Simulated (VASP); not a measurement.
Runs of VASP 6.6.1 on ThN. Symmetry: F-43m, No. 216, cubic system. The conventional cell has a = 5.684 Å, b = 5.684 Å, c = 5.684 Å, α = 90.00°, β = 90.00°, γ = 90.00°. Th (site symmetry -43m) has 4 N at 2.46 Å as nearest neighbours. Around N (site symmetry -43m) lie 4 Th at 2.46 Å. The cell comes from a database or a generator and needn't be the stable form of this composition.

```tsv
level	cell	k mesh	gap on the mesh (eV)	pressure (GPa)
r2SCAN	F-43m, 22.96 Å³/atom	10 × 10 × 10	none	-6.7
PBE	F-43m, 24.88 Å³/atom	6 × 6 × 6	none	-12.8
PBE	F-43m, 26.19 Å³/atom	6 × 6 × 6	none	-15.8
r2SCAN	F-43m, 21.46 Å³/atom	10 × 10 × 10	none	(a)
```

Alike in all rows: task single point; potentials or basis VASP PAW PBE potentials, release 64 (Th, N); no spin polarisation; cutoff (eV) 520; smearing gaussian 0.05 eV.

Task: Fill in the values left out.

Result: (a) 0.2.

Caveats: spin-orbit coupling is left out, which moves the levels of the heavy elements; the PAW data sets were made with another functional, which shifts forces and pressure a little (some runs); so large a pressure means that the cell lies far from this level's equilibrium, or that cutoff or potentials fall short (some runs); tetrahedron occupations give inexact forces and stress in metals (some runs).

A k mesh can miss the band edges, and the runs leave out spin-orbit coupling on Th.

A gap of «none» marks a metal or a gap under the smearing width.

Wall time of the runs with 2 atoms in the input: PBE single point (2 runs), 9 to 18 s each; r2SCAN single point (2 runs), 75 to 86 s each. They ran on one MPI rank of Intel Xeon 6975P-C (Granite Rapids). Launch command: `mpirun -np 1 vasp_std > vasp.out`. This isn't a like-for-like benchmark. The hosts were shared with other jobs.
